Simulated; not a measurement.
# SnSb: the cost of one run

Computed with an electronic-structure code (DFT PBE, scalar-relativistic, plane waves, PAW, unless a step's input says otherwise).

1 further run of the same task is left out (set aside as unsound or not needed).

**1. The system as given**

Symmetry: Fm-3m, No. 225, cubic system. Conventional cell: a = 6.190 Å, b = 6.190 Å, c = 6.190 Å, α = 90.00°, β = 90.00°, γ = 90.00°. Sn (site symmetry m-3m) is surrounded by 6 Sb at 3.10 Å. Sb (site symmetry m-3m) has 6 Sn at 3.10 Å as nearest neighbours.

Structure file:

```
CELL_PARAMETERS angstrom
0.00000 3.09516 3.09516
3.09516 0.00000 3.09516
3.09516 3.09516 0.00000
ATOMIC_POSITIONS crystal
Sn 0.00000 0.00000 0.00000
Sb 0.50000 0.50000 0.50000
```

This cell was relaxed beforehand with the same method: volume 29.65 Å³/atom, gap on the mesh none (metal).

**2. Next: the cluster of 10 host atoms, cut as a sphere about point 0.32 0.14 0.34, shaken**

The cluster is cut from the relaxed crystal and set in a periodic box with vacuum round it. Its excess energy counts from the bulk, -6254.3458 eV an atom.

The cell holds 5 Sn, 5 Sb: a = 11.600 Å, b = 15.000 Å, c = 12.200 Å, α = 90.00°, β = 90.00°, γ = 90.00°.

**3. Relaxation**

The input, input.yaml:

```yaml
crystal:
  lattice:
    - [11.6, 0.0, 0.0]
    - [0.0, 15.0, 0.0]
    - [0.0, 0.0, 12.2]
  atoms:
    - { symbol: Sn, position: [0.3587424578, 0.4994726226, 0.3758959213], spin: 0.4 }
    - { symbol: Sb, position: [0.632320948, 0.5043424532, 0.3738536789], spin: 0.4 }
    - { symbol: Sn, position: [0.3620907564, 0.291188268, 0.6230709872], spin: 0.4 }
    - { symbol: Sn, position: [0.366666205, 0.7080382745, 0.6239644359], spin: 0.4 }
    - { symbol: Sb, position: [0.630943903, 0.2939759307, 0.6284960774], spin: 0.4 }
    - { symbol: Sb, position: [0.6376835207, 0.7109081403, 0.6329055559], spin: 0.4 }
    - { symbol: Sn, position: [0.6310113978, 0.4991460818, 0.6268170703], spin: 0.4 }
    - { symbol: Sb, position: [0.3649470565, 0.5049428661, 0.6316904213], spin: 0.4 }
    - { symbol: Sn, position: [0.6307531695, 0.7015634858, 0.3690733383], spin: 0.4 }
    - { symbol: Sb, position: [0.3643773479, 0.7047526749, 0.3701302213], spin: 0.4 }
basis:
  ecutwfc: 420
kpoints:
  mp_grid: { grid: [1, 1, 1] }
hamiltonian:
  xc: pbe
scf:
  occupations: { method: gaussian, width: 0.05 }
output:
  forces: true
  eigenvalues: true
  populations: true
  write_density: true
  write_potential: true
  elf: true
  volumetric_format: npy
magnetization:
  spin_polarized: true
relax:
  adjacent_minimum: "off"
  f_tol: 0.03
  max_steps: 40
```

Run with:

```
> dft run input.yaml --threads 4 --pin off --max-ram 11264MiB --backend cpu --events-out ev --progress --plain --runs-dir out
```

What time and memory should one allow on 4 threads of AMD EPYC 9R45 (Zen 5), shared host?

About 2.3 min, with a peak of 2.1 GiB.
